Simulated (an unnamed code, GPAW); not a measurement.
# octane-1,8-dithiol between two Ag chains: relaxation, then transmission at several levels

Aim: the conductance of octane-1,8-dithiol between two Ag chains after relaxation, and whether geometry, basis or functional moves it most.

Method: unnamed-code plane waves; relaxation of the junction with the lead ends held; PAW set soft_1, in the first sound run; inputs show where later runs differ, in GPAW 26.7.0 and the unnamed code.

Most raw output is cut from this account.

### Step 1. Set-up

The cell holds 40 atoms: 14 Ag, 2 S, 16 H and 8 C. Its edges and angles: a = 12.661 Å, b = 9.598 Å, c = 47.999 Å, α = 90.0°, β = 90.0°, γ = 90.0°. Regions: left lead, 7 atoms (7 Ag); channel, 26 atoms (2 S, 16 H and 8 C); right lead, 7 atoms (7 Ag). Vacuum lies along a and b. The structure is stacked along c, and the current runs across the ab planes.

### Step 2. Relaxing the atoms

Transmission follows bond lengths closely, so the atoms between the held lead ends are relaxed first, from a slightly shaken start that lets symmetry break.

Contents of input.yaml:

```yaml
crystal:
  lattice:
    - [12.6606483289, 0.0, 0.0]
    - [0.0, 9.5978701865, 0.0]
    - [0.0, 0.0, 47.9992297826]
  atoms:
    - { symbol: Ag, position: [0.5, 0.5, 0.027708778] }
    - { symbol: Ag, position: [0.5, 0.5, 0.0831263339] }
    - { symbol: Ag, position: [0.5, 0.5, 0.1385438898] }
    - { symbol: Ag, position: [0.5, 0.5, 0.1939614457] }
    - { symbol: Ag, position: [0.5, 0.5, 0.2493790016] }
    - { symbol: Ag, position: [0.4972937587, 0.4966575817, 0.304323264] }
    - { symbol: Ag, position: [0.5018213715, 0.4967557319, 0.3595728304] }
    - { symbol: S, position: [0.3399681693, 0.5797981853, 0.384039479] }
[... 28 atom lines left out ...]
    - { symbol: Ag, position: [0.5, 0.5, 0.8060385543] }
    - { symbol: Ag, position: [0.5, 0.5, 0.8614561102] }
    - { symbol: Ag, position: [0.5, 0.5, 0.9168736661] }
    - { symbol: Ag, position: [0.5, 0.5, 0.972291222] }
kpoints:
  mp_grid: { grid: [1, 1, 2] }
hamiltonian:
  xc: pbe
  pseudopotentials: { kind: paw, paw: { folder: soft_1 } }
scf:
  occupations: { method: fermi_dirac, width: 0.1 }
relax:
  f_tol: 0.03
  max_steps: 80
  constraints: [{ sites: [0, 1, 2, 3, 4, 35, 36, 37, 38, 39] }]
```

The run is started by

```console
$ dft run input.yaml --threads 4 --pin off --max-ram 8192MiB --backend cpu --events-out ev --progress --plain --runs-dir out
```

The job ended after 24 min (4 threads of Intel Xeon Platinum 8259CL at 2.50GHz (Skylake/Cascade Lake), shared host; peak memory 6.8 GiB).

The steps of the relaxation (22 of 26):

```tsv
step	energy less that of the first step (eV)	largest force component (eV/Å)
1	0.0000	3.6566
2	-0.8370	1.2785
3	-1.0167	0.3464
5	-1.1291	0.1081
6	-1.1789	0.0647
7	-1.2223	0.0925
8	-1.2600	0.1097
9	-1.2916	0.1743
11	-1.3429	0.1846
12	-1.3690	0.2417
13	-1.4079	0.1914
14	-1.4469	0.1153
15	-1.4796	0.1184
16	-1.5116	0.1158
18	-1.5658	0.1299
19	-1.5871	0.1398
20	-1.6041	0.1541
21	-1.6192	0.1567
22	-1.6235	0.1726
24	-1.6398	0.0799
25	-1.6420	0.0303
26	-1.6427	0.0152
```

The atoms that moved most (Å):

```tsv
atom	dx	dy	dz	length
H32	-2.518	-0.237	0.600	2.599
H9	2.519	0.213	-0.605	2.599
S33	-2.367	-0.450	0.348	2.434
S8	2.344	0.380	-0.325	2.397
H11	1.982	-0.419	-1.111	2.311
H30	-1.905	0.461	1.102	2.248
C10	2.003	0.072	-0.588	2.089
C31	-1.977	-0.039	0.600	2.066
```

Numbers from this step:

```yaml
free_energy: -110319.3157 eV
smearing_term_ts: 0.3052 eV
symmetry_operations: 1
```

The relaxation lowered the energy of the cell by 1.64 eV.

### Step 3. Plane waves, PBE

A plane-wave run comes first: its basis does not favour the atoms, so it serves as the reference for the orbital bases.

This step: unnamed-code plane waves; Landauer transmission by layers, zero bias; PAW set soft_1 (unnamed code).

Contents of input.yaml:

```yaml
crystal:
  lattice:
    - [12.6606483289, 0.0, 0.0]
    - [0.0, 9.5978701865, 0.0]
    - [0.0, 0.0, 47.9992297826]
  atoms:
    - { symbol: Ag, position: [0.5, 0.5, 0.027708778] }
    - { symbol: Ag, position: [0.5, 0.5, 0.0831263339] }
    - { symbol: Ag, position: [0.5, 0.5, 0.1385438898] }
    - { symbol: Ag, position: [0.5, 0.5, 0.1939614457] }
    - { symbol: Ag, position: [0.5, 0.5, 0.2493790016] }
    - { symbol: Ag, position: [0.3657616634, 0.458493949, 0.2905283193] }
    - { symbol: Ag, position: [0.4932424116, 0.5220362862, 0.3330026736] }
    - { symbol: S, position: [0.5251394058, 0.6194116498, 0.3772597402] }
[... 28 atom lines left out ...]
    - { symbol: Ag, position: [0.5, 0.5, 0.8060385543] }
    - { symbol: Ag, position: [0.5, 0.5, 0.8614561102] }
    - { symbol: Ag, position: [0.5, 0.5, 0.9168736661] }
    - { symbol: Ag, position: [0.5, 0.5, 0.972291222] }
kpoints:
  mp_grid: { grid: [1, 1, 2] }
hamiltonian:
  xc: pbe
  pseudopotentials: { kind: paw, paw: { folder: soft_1 } }
scf:
  occupations: { method: fermi_dirac, width: 0.1 }
output:
  transmission:
    leads: [[0, 1]]
    e_range: [-2, 2]
    de: 0.025
    kmesh: [1, 1]
    reduced_basis: true
  write_potential: true
  write_density: true
  volumetric_format: npy
```

Wall time 2 h (4 threads); peak memory 7.1 GiB.

Numbers from this step:

| Item | Value |
| --- | --- |
| free energy | -110319.3154 eV |
| lead level | 0 eV from the Fermi level |
| transmission at the Fermi level (one spin) | 2.00e-4 |
| open channels of the lead at the Fermi level (one spin) | 1 |
| step of the potential along the lead | 8.9 meV |
| offset of the lead | 0 Å |
| filling of the lead less its bulk value, in size | 27.3 meV |
| conductance | 1.99e-4 G₀ |

One spin. Transmission, zone mean against energy, zero at the Fermi level:

```tsv
energy (eV)	transmission, zone mean
-2.000	7.2e-6
-1.900	4.2e-7
-1.800	4.2e-8
-1.700	0
-1.600	0
-1.500	0
-1.400	0
-1.300	0
-1.200	0
-1.100	5.7e-5
-1.000	0.00307
-0.900	0.0499
-0.850	0.0959
-0.800	0.0713
-0.700	0.0141
-0.600	0.00393
-0.500	0.00169
-0.400	9.2e-4
-0.300	4.6e-4
-0.200	1.0e-4
-0.100	2.6e-4
0.000	2.0e-4
0.100	1.4e-4
0.200	9.8e-5
0.300	6.8e-5
0.400	4.9e-5
0.500	3.6e-5
0.600	2.6e-5
0.700	2.0e-5
0.800	1.5e-5
0.900	1.2e-5
1.000	9.5e-6
1.100	7.5e-6
1.200	6.0e-6
1.300	4.9e-6
1.400	3.9e-6
1.500	3.2e-6
1.600	2.6e-6
1.700	2.1e-6
1.800	1.8e-6
1.900	1.5e-6
2.000	1.2e-6
```

One spin. Open channels, zone mean against energy, zero at the Fermi level:

```tsv
energy (eV)	open channels, zone mean
-2.000	3
-1.900	1
-1.800	1
-1.700	0
-1.600	0
-1.500	0
-1.400	0
-1.300	0
-1.200	0
-1.100	1
-1.000	1
-0.900	1
-0.800	1
-0.700	1
-0.600	1
-0.500	1
-0.400	1
-0.300	1
-0.200	1
-0.100	1
0.000	1
0.100	1
0.200	1
0.300	1
0.400	1
0.500	1
0.600	1
0.700	1
0.800	1
0.900	1
1.000	1
1.100	1
1.200	1
1.300	1
1.400	1
1.500	1
1.600	1
1.700	1
1.800	1
1.900	1
2.000	1
```

Crystal 0, spin -, k parallel (0, 0); distinct values, listed up to 1.5 1/Å. Table of Im kz of the slowest decaying states by energy, zero at the Fermi level:

```tsv
energy (eV)	decay 1 (Å⁻¹)	decay 2 (Å⁻¹)	decay 3 (Å⁻¹)	decay 4 (Å⁻¹)
-2.000	0.580	0.780	1.31	1.34
-1.800	0.199	0.199	0.508	0.874
-1.600	0.203	0.284	0.285	0.425
-1.400	0.300	0.322	0.342	0.342
-1.200	0.171	0.373	0.385	0.385
-1.000	0.418	0.418	0.434	1.10
-0.800	0.443	0.444	0.487	1.13
-0.600	0.464	0.464	0.534	1.17
-0.400	0.479	0.480	0.576	1.15
-0.200	0.491	0.491	0.614	1.13
0.000	0.499	0.500	0.648	1.11
0.200	0.504	0.504	0.679	1.09
0.400	0.505	0.506	0.707	1.07
0.600	0.503	0.504	0.733	1.04
0.800	0.499	0.500	0.756	1.02
1.000	0.491	0.492	0.777	0.991
1.200	0.479	0.482	0.797	0.964
1.400	0.465	0.467	0.814	0.935
1.600	0.446	0.450	0.831	0.906
1.800	0.423	0.428	0.846	0.876
2.000	0.396	0.402	0.845	0.860
```

Crystal 0, spin -, k parallel (0, 0). The Re kz of states that move upwards by energy, zero at the Fermi level:

```tsv
energy (eV)	channel 1 (Å⁻¹)	channel 2 (Å⁻¹)	channel 3 (Å⁻¹)
-2.000	-0.0919	-0.0918	0.945
-1.800	1.10	-	-
-1.600	-	-	-
-1.400	-	-	-
-1.200	-	-	-
-1.000	0.207	-	-
-0.800	0.334	-	-
-0.600	0.421	-	-
-0.400	0.490	-	-
-0.200	0.547	-	-
0.000	0.597	-	-
0.200	0.641	-	-
0.400	0.681	-	-
0.600	0.717	-	-
0.800	0.751	-	-
1.000	0.782	-	-
1.200	0.812	-	-
1.400	0.840	-	-
1.600	0.867	-	-
1.800	0.893	-	-
2.000	0.918	-	-
```

The electrostatic potential energy of an electron (with the applied field's), less the Fermi level, planar mean oscillates, so the rows of the table below give means over windows of 2 Å about each position, cut where the curve ends. Its first 14 maxima inside the range that stand out by 2 % of the span (Å: eV): 2.7: 4.88, 5.3: 4.85, 8.0: 4.83, 10.7: 4.73, 12.9: 4.35, 15.0: 4.45, 17.2: 4.87, 18.8: 4.55, 20.1: 4.66, 21.5: 4.43, 22.7: 4.58, 24.0: 4.43, 25.3: 4.58, 26.5: 4.43. Its first 14 minima: 1.3: 4.16, 4.1: 4.16, 6.7: 4.13, 9.5: 4.09, 12.1: 3.94, 13.8: 3.95, 15.7: 4.07, 18.2: 4.26, 19.4: 4.00, 20.9: 3.92, 22.1: 3.91, 23.4: 3.88, 24.6: 3.88, 25.9: 3.91.

Table of electrostatic potential energy of an electron (with the applied field's), less the Fermi level, planar mean by z; means over each step:

```tsv
z (Å)	electrostatic potential energy of an electron (with the applied field's), less the Fermi level, planar mean (eV)
0	4.59
2	4.49
4	4.36
6	4.46
8	4.54
10	4.39
12	4.13
14	4.11
16	4.28
18	4.50
20	4.27
22	4.26
24	4.12
26	4.26
28	4.27
30	4.50
32	4.28
34	4.12
36	4.13
38	4.39
40	4.54
42	4.46
44	4.36
46	4.49
```

The valence density, planar mean oscillates, so the rows of the table below give means over windows of 2 Å about each position, cut where the curve ends. Its first 14 maxima inside the range that stand out by 2 % of the span (Å: e/Å³): 1.3: 0.159, 4.0: 0.159, 6.7: 0.159, 9.3: 0.159, 12.0: 0.159, 13.9: 0.160, 16.0: 0.159, 19.4: 0.0476, 20.9: 0.0475, 21.9: 0.0472, 23.4: 0.0471, 24.6: 0.0470, 26.1: 0.0471, 27.1: 0.0475. Its first 14 minima: 2.7: 0.00751, 5.3: 0.00744, 8.0: 0.00758, 10.7: 0.00748, 12.9: 0.0200, 15.0: 0.0170, 17.0: 0.0155, 20.1: 0.0263, 21.5: 0.0359, 22.7: 0.0272, 24.0: 0.0350, 25.3: 0.0273, 26.5: 0.0359, 27.9: 0.0263.

The valence density, planar mean by z; means over each step:

z (Å), valence density, planar mean (e/Å³) and a bar from the least value:
```
        0      0.033 ###
        2      0.063 #####################
        4      0.075 ############################
        6      0.064 ######################
        8      0.033 ###
       10      0.062 #####################
       12      0.077 #############################
       14      0.078 ##############################
       16      0.077 #############################
       18      0.029 
       20      0.038 ######
       22      0.038 #####
       24      0.041 #######
       26      0.038 #####
       28      0.038 ######
       30      0.029 
       32      0.077 #############################
       34      0.078 ##############################
       36      0.077 #############################
       38      0.062 #####################
       40      0.033 ###
       42      0.064 ######################
       44      0.075 ############################
       46      0.063 #####################
```

The largest of the program's own error estimates on the conductance is 8 %. T at the Fermi level is 2.0e-4 of 1 open channels a spin.

### Step 4. GPAW, dzp

The script solves lead and junction separately, takes H and S in the orbital basis, and joins semi-infinite leads through their self-energies; the dzp basis is the working standard.

This step: GPAW LCAO, PAW setups; Landauer transmission from Green's functions with principal layers (ASE), zero bias (GPAW 26.7.0).

Contents of run.py:

```python
import json
import numpy as np
from ase import Atoms
from ase.transport.calculators import TransportCalculator
from gpaw import GPAW, FermiDirac
from gpaw.lcao.tools import get_lcao_hamiltonian
from scipy.linalg import eigh

# The junction with lead layers at both ends, along the third cell vector
device = Atoms(
    ['Ag', 'Ag', 'Ag', 'Ag', 'Ag', 'Ag', 'Ag', 'S', 'H', 'C', 'H', 'H', 'C', 'H', 'H', 'C', 'H', 'H', 'C', 'H', 'H', 'C', 'H', 'H', 'C', 'H', 'H', 'C', 'H', 'H', 'C', 'H', 'S', 'Ag', 'Ag', 'Ag', 'Ag', 'Ag', 'Ag', 'Ag'],
    positions=[
        [6.33032, 4.79894, 1.33000],
        [6.33032, 4.79894, 3.99000],
        [6.33032, 4.79894, 6.65000],
        [6.33032, 4.79894, 9.31000],
        [6.33032, 4.79894, 11.97000],
        [4.63078, 4.40057, 13.94514],
        [6.24477, 5.01044, 15.98387],
        [6.64861, 5.94503, 18.10818],
        [6.84708, 3.86154, 19.34943],
        [6.25385, 4.77825, 19.47303],
        [5.19231, 4.50153, 19.40131],
        [7.61189, 5.72146, 20.86228],
        [6.54711, 5.44203, 20.82539],
        [5.98048, 6.38452, 20.88886],
        [6.76713, 3.60910, 21.96766],
        [6.20572, 4.55640, 22.03541],
        [5.13796, 4.28155, 21.99687],
        [7.57668, 5.49853, 23.42119],
        [6.50734, 5.22955, 23.38378],
        [5.95409, 6.18240, 23.44281],
        [6.71375, 3.41541, 24.54783],
        [6.16053, 4.36829, 24.60689],
        [5.09118, 4.09934, 24.56951],
        [7.53007, 5.31588, 25.99398],
        [6.46223, 5.04136, 25.95528],
        [5.90106, 5.98882, 26.02304],
        [6.68683, 3.21294, 27.10142],
        [6.12049, 4.15561, 27.16509],
        [5.05562, 3.87655, 27.12815],
        [7.47544, 5.09638, 28.58899],
        [6.41401, 4.81907, 28.51753],
        [5.82011, 5.73520, 28.64210],
        [6.02114, 3.65048, 29.88150],
        [6.41875, 4.58752, 32.00547],
        [8.02333, 5.20330, 34.04957],
        [6.33032, 4.79894, 36.02923],
        [6.33032, 4.79894, 38.68923],
        [6.33032, 4.79894, 41.34923],
        [6.33032, 4.79894, 44.00923],
        [6.33032, 4.79894, 46.66923]],
    cell=[[12.66065, 0.0, 0.0], [0.0, 9.59787, 0.0], [0.0, 0.0, 47.99923]],
    pbc=True)

# One principal layer of the lead: the first 4 atoms of the device
lead = Atoms(
    ['Ag', 'Ag', 'Ag', 'Ag'],
    positions=[
        [6.33032, 4.79894, 1.33000],
        [6.33032, 4.79894, 3.99000],
        [6.33032, 4.79894, 6.65000],
        [6.33032, 4.79894, 9.31000]],
    cell=[[12.66065, 0.0, 0.0], [0.0, 9.59787, 0.0], [0.0, 0.0, 10.64]],
    pbc=True)

settings = dict(mode='lcao', basis='dzp', xc='PBE', h=0.2,
                occupations=FermiDirac(0.1), maxiter=250,
                mixer=dict(beta=0.1, nmaxold=8, weight=100.0),
                convergence=dict(density=0.0001))
energies = np.arange(-2, 2 + 1e-9, 0.025)
eta = 0.0001
n1, n2 = 1, 1
# k and -k transmit alike, so half of the mesh across the current serves
mesh = [(i, j) for i in range(n1) for j in range(n2) if (i, j) <= (-i % n1, -j % n2)]
weights = np.array([1 if (i, j) == (-i % n1, -j % n2) else 2 for i, j in mesh]) / (n1 * n2)

# [... helper functions left out ...]
fermi_lead = ground_state(lead, (1, 1, 11), 'lead.txt')
fermi_device = ground_state(device, (1, 1, 2), 'device.txt')
# [... loop over the mesh left out, but for ...]
        # Shift the lead onto the potential of the device's first layer
        shift = ((H[:, 0, 0] - H0[:, 0, 0]) / S0[0, 0]).real.mean()
# [...]
kT = 8.617333e-5 * 300
bias = [0.1, 0.2, 0.5, 1.0, 1.5, 2.0]
# [... integrals and printing left out ...]
```

The run is started by

```console
$ OMP_NUM_THREADS=1 OPENBLAS_NUM_THREADS=1 python run.py
```

This step gave:

* conductance: 1.43e-4 G₀
* largest coupling past the next principal layer: 3.56e-5 eV
* largest misfit of the first principal layer: 0.2075 eV
* shift that aligns the lead: -0.02750 eV
* basis functions of the junction: 588
* basis functions of a principal layer: 108
* transmission at the Fermi level (one spin): 1.46e-4

One spin. Transmission, zone mean against energy, zero at the Fermi level:

```tsv
energy (eV)	transmission, zone mean
-2.000	2.5e-5
-1.900	1.6e-6
-1.800	1.4e-7
-1.700	2.3e-8
-1.600	0
-1.500	0
-1.400	0
-1.300	0
-1.200	0
-1.100	1.3e-4
-1.000	0.00146
-0.900	0.00373
-0.800	0.00898
-0.750	0.0115
-0.700	0.00925
-0.600	0.00305
-0.500	0.00117
-0.400	5.4e-4
-0.300	4.2e-4
-0.200	2.7e-4
-0.100	1.5e-4
0.000	1.5e-4
0.100	1.0e-4
0.200	7.4e-5
0.300	5.2e-5
0.400	3.7e-5
0.500	2.7e-5
0.600	2.0e-5
0.700	1.5e-5
0.800	1.2e-5
0.900	8.9e-6
1.000	6.9e-6
1.100	5.4e-6
1.200	4.3e-6
1.300	3.4e-6
1.400	2.7e-6
1.500	2.1e-6
1.600	1.6e-6
1.700	1.2e-6
1.800	7.6e-7
1.900	2.8e-7
2.000	4.0e-4
```

Not self-consistent under bias; the bias window is split evenly. The current through one cell, from the zero-bias transmission by bias:

```tsv
bias (V)	current through one cell, from the zero-bias transmission (nA)
0.100	1.10
0.200	2.09
0.500	5.49
1.000	16.9
1.500	116
2.000	221
```

Table of transmission of the three most open eigenchannels by energy, zero at the Fermi level:

```tsv
energy (eV)	channel 1	channel 2	channel 3
-2.000	2.5e-5	2.0e-9	5.3e-11
-1.900	1.6e-6	3.3e-10	1.2e-11
-1.800	1.4e-7	0	0
-1.700	2.3e-8	0	0
-1.600	0	0	0
-1.500	0	0	0
-1.400	0	0	0
-1.300	0	0	0
-1.200	0	0	0
-1.100	1.3e-4	4.2e-10	0
-1.000	0.00146	0	0
-0.900	0.00373	0	0
-0.800	0.00898	0	0
-0.700	0.00925	0	0
-0.600	0.00305	0	0
-0.500	0.00117	0	0
-0.400	5.4e-4	0	0
-0.300	4.2e-4	0	0
-0.200	2.7e-4	0	0
-0.100	1.5e-4	0	0
0.000	1.5e-4	0	0
0.100	1.0e-4	0	0
0.200	7.4e-5	0	0
0.300	5.2e-5	0	0
0.400	3.7e-5	0	0
0.500	2.7e-5	0	0
0.600	2.0e-5	0	0
0.700	1.5e-5	0	0
0.800	1.2e-5	0	0
0.900	8.9e-6	0	0
1.000	6.9e-6	0	0
1.100	5.4e-6	0	0
1.200	4.3e-6	0	0
1.300	3.4e-6	0	0
1.400	2.7e-6	0	0
1.500	2.1e-6	0	0
1.600	1.6e-6	0	0
1.700	1.2e-6	0	0
1.800	7.6e-7	0	0
1.900	2.8e-7	0	0
2.000	4.0e-4	0	0
```

At the Fermi level T is 1.5e-4 against 2.0e-4 in plane waves. One computed point stands apart from its neighbours (T = 2.2e-5 at -0.125 eV, between 1.1e-4 and 1.5e-4), which enters the thermal average. Couplings past the next layer reach 3.6e-5 eV, small enough to drop; the matrix elements of the cell's first layer differ from the bulk lead's by up to 0.21 eV. That layer keeps its own values in the calculation, and only beyond it is the lead taken as perfect. The Fermi levels of lead and junction count from different zeros of potential, one for each periodic cell; with both set to zero, the small remaining shift is what aligns them. By hand: G = 1.43e-4 × 77.48 μS = 0.0111 μS, a resistance of 90031 kΩ; at 0.1 V a linear junction would pass 0.00111 μA, and the integral over the bias window gives 0.00110 μA.

### Step 5. Single-zeta polarised basis

One radial function a shell plus polarisation makes the matrices smaller; the question is what that costs.

Edit run.py of step 4 so:

```diff
@@ -66,3 +66,3 @@
 
-settings = dict(mode='lcao', basis='dzp', xc='PBE', h=0.2,
+settings = dict(mode='lcao', basis='szp(dzp)', xc='PBE', h=0.2,
                 occupations=FermiDirac(0.1), maxiter=250,
```

Numbers from this step:

| Quantity | Value |
| --- | --- |
| conductance | 4.71e-5 G₀ |
| largest misfit of the first principal layer | 0.1998 eV |
| shift that aligns the lead | -0.01978 eV |
| basis functions of the junction | 364 |
| basis functions of a principal layer | 60 |
| transmission at the Fermi level (one spin) | 4.80e-5 |

One spin. Transmission, zone mean against energy, zero at the Fermi level:

```tsv
energy (eV)	transmission, zone mean
-2.000	2.1e-7
-1.900	5.6e-8
-1.800	1.8e-8
-1.700	3.8e-9
-1.600	1.4e-10
-1.500	0
-1.400	0
-1.300	0
-1.200	0
-1.100	4.7e-8
-1.000	2.3e-4
-0.900	7.2e-4
-0.800	0.00271
-0.775	0.00288
-0.700	0.00145
-0.600	4.9e-4
-0.500	2.1e-4
-0.400	1.4e-4
-0.300	1.1e-4
-0.200	8.2e-5
-0.100	5.1e-5
0.000	4.8e-5
0.100	3.8e-5
0.200	2.9e-5
0.300	2.2e-5
0.400	1.7e-5
0.500	1.3e-5
0.600	1.0e-5
0.700	8.3e-6
0.800	6.7e-6
0.900	5.5e-6
1.000	4.5e-6
1.100	3.7e-6
1.200	3.1e-6
1.300	2.6e-6
1.400	2.1e-6
1.500	1.8e-6
1.600	1.4e-6
1.700	1.1e-6
1.800	7.9e-7
1.900	3.8e-7
2.000	5.2e-7
```

The conductance, 4.7e-5 G₀, lies 67 % below that of the dzp run. One computed point stands apart from its neighbours (T = 1.3e-6 at -0.15 eV, between 6.2e-5 and 3.5e-5), which enters the thermal average.

(Continued in part 2 of 3.)

[Logs are printed without paths, hosts, clocks, repeated set-up lines and the standing remarks that a program may print on its own settings, such as how far it seeks lower states.]

[Hosts, paths, dates, database ids (printed as entryN), source tags and the programs' standing remarks are cut or masked in the printed files.]
